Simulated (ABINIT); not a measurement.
The system is VSe.

```
CELL_PARAMETERS angstrom
3.31951 0.00000 0.00000
0.00000 3.31951 0.00000
0.00000 0.00000 3.31951
ATOMIC_POSITIONS crystal
V 0.00000 0.00000 0.00000
Se 0.50000 0.50000 0.50000
```

The cell comes from a database or a generator and needn't be the stable form of this composition.

Program: ABINIT 10.8.3 (patched build). Alike in all runs: task single point; spin collinear, ferromagnetic start; cell as given; k mesh 6 × 6 × 6; smearing gaussian 0.05 eV.

**Question.** Order these runs on this cell by their pressure, lowest first.
A. level r2SCAN+U; potentials or basis JTH PAW PBE v2.0; U V d U = 1 eV; cutoff (eV) 435; fine-grid cutoff 870.764 eV
B. level PBEsol+U; potentials or basis JTH PAW PBE v2.0; U V d U = 8 eV; cutoff (eV) 408; fine-grid cutoff 816.342 eV
C. level LDA+U; potentials or basis JTH PAW LDA v2.0; U V d U = 8 eV; cutoff (eV) 408; fine-grid cutoff 816.342 eV
D. level PBE+U; potentials or basis JTH PAW PBE v2.0; U V d U = 8 eV; cutoff (eV) 408; fine-grid cutoff 816.342 eV

**Answer.** A (-4.2 GPa), C (-2.5 GPa), B (0.4 GPa), D (4.6 GPa).

Caveats: the PAW data sets were made with another functional, which shifts forces and pressure a little (some runs).

Wall-clock times with 2 atoms in the input: LDA+U single point, 8.6 s; PBE+U single point, 14 s; PBEsol+U single point, 21 s; r2SCAN+U single point, 58 s. They ran on one thread of Intel Xeon 6975P-C (Granite Rapids). Launch command: `abinit run.abi > log 2>&1`. The times give a sense of scale, and aren't a controlled comparison. The hosts were shared with other jobs.
